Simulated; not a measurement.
Computed with an electronic-structure code, DFT PBE, scalar-relativistic, plane waves, PAW. All cells share a 420 eV cutoff and Γ-centred k meshes spaced about 0.3 Å⁻¹ or finer (0.25 for metals, 2π included). No spin polarisation in the final relaxations.

These are static total energies at zero pressure. All come from trial cells, and lower structures may exist.

Question: Which of these relaxed structures of Mg₂CdS₃ is the lowest in energy?
A.

```xyz
12
Lattice="6.1393 -3.5445 0.0000 6.1393 3.5445 0.0000 0.0000 0.0000 6.6219" Properties=species:S:1:pos:R:3 pbc="T T T"
Mg    4.0758   -1.1760    3.3015
Mg    8.2027    1.1760    6.6125
Mg    4.0758    1.1760    6.6125
Mg    8.2027   -1.1760    3.3015
Cd    6.1393    2.3362    3.2979
Cd    6.1393   -2.3362    6.6089
S     6.1393    2.2973    5.8701
S     4.0289   -1.1409    5.7722
S     8.2496    1.1409    2.4613
S     6.1393   -2.2973    2.5591
S     4.0289    1.1409    2.4613
S     8.2496   -1.1409    5.7722
```

B.

```xyz
6
Lattice="1.9214 1.1093 9.6636 -1.9214 1.1093 9.6636 0.0000 -2.2186 9.6636" Properties=species:S:1:pos:R:3 pbc="T T T"
Mg    0.0000    0.0000   24.6238
Mg    0.0000    0.0000   17.9739
Cd    0.0000    0.0000    2.1973
S     0.0000    0.0000    6.5542
S     0.0000    0.0000   13.2519
S     0.0000    0.0000   28.7635
```

C.

```xyz
6
Lattice="3.7640 0.0000 0.0000 -1.8820 3.2598 0.0000 0.0000 0.0000 9.2339" Properties=species:S:1:pos:R:3 pbc="T T T"
Mg    0.0000    2.1732    6.1130
Mg    1.8820    1.0866    3.1209
Cd    0.0000    0.0000    0.0000
S     1.8820    1.0866    7.5910
S     0.0000    2.1732    1.6429
S     0.0000    0.0000    4.6169
```

Answer: A. It has Mg and Cd ordered on wurtzite sites, space group Cmc2_1 (No. 36); the next, C, with Mg and Cd ordered on rock salt sites, space group P-3m1 (No. 164), lies 57 meV/atom higher. Counting S atoms around Cd and Mg (those within 1.25 times the shortest such distance or 1.15 times the sum of covalent radii), the lowest has Mg 4, Cd 4 and the next has Mg 6, Cd 6.

With atoms moved at random, Cmc2_1 and P-3m1 came back. Without a clear test, and held by symmetry: R3m. Some types were kept out of the candidates beforehand, so the set may lack a known form.

Run times: 6 of the runs behind this (PBE cell relaxation; inputs of 6 to 12 atoms) took 4.4 s to 2 min of wall time each (median 21 s), on one thread of Intel Xeon 6975P-C (Granite Rapids). Launch command: `dft run input.yaml --threads 1 --pin off --max-ram 2560MiB --backend cpu --events-out ev --progress --plain --runs-dir out`. The hosts were shared, and the program was a development build.
